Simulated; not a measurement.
An input:

```yaml
crystal:
  lattice:
    - [2.7863887275, 0.0, 0.0]
    - [-1.3931943638, 2.4130834228, 0.0]
    - [0.0, 0.0, 4.4957098977]
  atoms:
    - { symbol: Re, position: [0.3333333333, 0.6666666667, 0.25] }
    - { symbol: Re, position: [0.6666666667, 0.3333333333, 0.75] }
hamiltonian:
  xc: rpbe
  pseudopotentials:
    kind: paw
    paw:
      Re: "pseudopotentials/Re.paw"
basis:
  ecutwfc: 420
  fft_grid_basis: typed
kpoints:
  mp_grid: { grid: [21, 21, 12], shift: [0, 0, 0] }
magnetization:
  spin_polarized: false
scf:
  occupations: { method: fermi_dirac, width: 0.1 }
```

Terminal output

```
Engine: dft, x86_64-unknown-linux-gnu
Pseudopotentials: kind: paw
Pseudopotential: Re, paw, valence charge 15, recommended cutoff 420 eV (normal) 
Functional definition: RPBE
  parameter kappa = 0.804
  parameter beta = 0.06672455060314922
  exchange = rpbe_x(kappa = kappa, mu = beta*pi^2/3)
  correlation = pbe_c(beta = beta)
Crystal: 2 atoms, lattice volume = 30.228 Å³
Basis set: ecut = 420 eV, 591 PW (Γ)
Bands: 19, of which v1, the nominal top of the filled ones, is band 15 counted from 1 (14 counted from 0)
Symmetry: 24 space group operations
Space group: P63/mmc (ITA 194), of the structure as read, at distance tolerance 3.1e-5 Å
k-points: 336 of 5292
Non-local potential: Re, projectors of the file, l = 0: 3, l = 1: 2, l = 2: 2, l = 3: 1
PAW form: soft (Blöchl's): semilocal exchange-correlation on the pseudo side does not see the compensation charge
PAW frozen core: Re, regenerated for the run's functional, and the local potential with it (the file was generated under x = pbe(κ = 0.804, μ = 0.2195149727645171), c = pbe(β = 0.06672455060314922))
PAW one-centre angular grid: Re, 590 points (default); XC on 64 Gauss nodes
Initial density: superposition of atomic densities (neutral atoms: chi_scale 0, normalization atom), corrected by the library's trained network
Initial wavefunctions: pseudopotential atomic-orbital guess
Functional: x = rpbe, c = pbe(β = 0.06672455060314922)
SCF iter   1: F=—  HF=-21762.042891 eV  |F-HF|=—  |Δ(HF+E_count)|=         —  Δρ=7.61e-3  dr2=6.07e-3  ethr=1.77e-3  ⟨swp⟩=5.0  Hψ=27913  notcnv=0
SCF iter   2: F=—  HF=-21762.045961 eV  |F-HF|=—  |Δ(HF+E_count)|=   3.07e-3  Δρ=4.56e-3  dr2=2.26e-3  ethr=2.02e-5  ⟨swp⟩=1.5  Hψ=10030  notcnv=0
SCF iter   3: F=—  HF=-21762.047351 eV  |F-HF|=—  |Δ(HF+E_count)|=   1.39e-3  Δρ=2.36e-4  dr2=6.64e-6  ethr=7.53e-6  ⟨swp⟩=2.1  Hψ=8826  notcnv=0
SCF iter   4: F=—  HF=-21762.047350 eV  |F-HF|=—  |Δ(HF+E_count)|=   1.01e-6  Δρ=4.63e-5  dr2=2.22e-7  ethr=2.21e-8  ⟨swp⟩=2.1  Hψ=9955  notcnv=0
iter 5 did not close the SCF: its close was put off for the readings that it lacked (scf_convergence_deferred on its scf_iter line)
SCF iter   5: F=-21762.047350 eV  HF=-21762.047350 eV  |F-HF|=1.37e-9  |Δ(HF+E_count)|=   1.44e-7  Δρ=6.49e-6  dr2=6.41e-9  ethr=7.38e-10  ⟨swp⟩=2.7  Hψ=11608  notcnv=0
SCF iter   6: F=-21762.047350 eV  HF=-21762.047350 eV  |F-HF|=9.09e-11  |Δ(HF+E_count)|=  2.80e-10  Δρ=1.74e-6  dr2=3.78e-10  ethr=2.14e-11  ⟨swp⟩=1.0  Hψ=17599  notcnv=0
SCF 1 converged in 6 iterations: F = -21762.047350 eV  dr2 = 3.78e-10
SCF converged after 6 iterations
Free energy (F): -21762.047350 eV
Harris-Foulkes:  -21762.047350 eV  (|F-HF|=9.09e-11)
Internal energy: -21761.990929 eV  (E = F + TS)
E sigma→0 (E₀):  -21762.019140 eV
Entropy (-TS):   -0.056422 eV (-28.211 meV/atom)
Fermi energy:    23.331508 eV
--- Per-component energies (eV) ---
  E_band       = -161.921506
  E_kinetic    = 1079.828374
  E_local      = -1558.179249  (includes V_loc(G=0)·N_el)
  E_nonlocal   = 95.577711
  E_hartree    = 556.393010
  E_xc         = -808.172791
  E_vxc        = -606.713133  (∫ρ·V_xc dr)
  E_paw        = -17342.817058  (= ΣΔE_a)
  E_vpaw       = -285.220696  (= ΣTr[D̂ρ^β])
  E_aug_tail   = -0.000151  (compensation charges beyond the density's cutoff)
  E_ewald      = -3784.584424
  E_core_change = -0.036350  (= ΣΔE_core)
  E_smearing   = -0.056422  (= −TS)
  E_closure    = 0.000000  (closes the sum)
  Σ components = -21762.047350   (vs F -21762.047350, Δ=0.00e0)
```

A run of the calculation behind this (2 atoms in its input) took 1.2 s (wall time) on 4 threads (processor not recorded). The program was a development build.
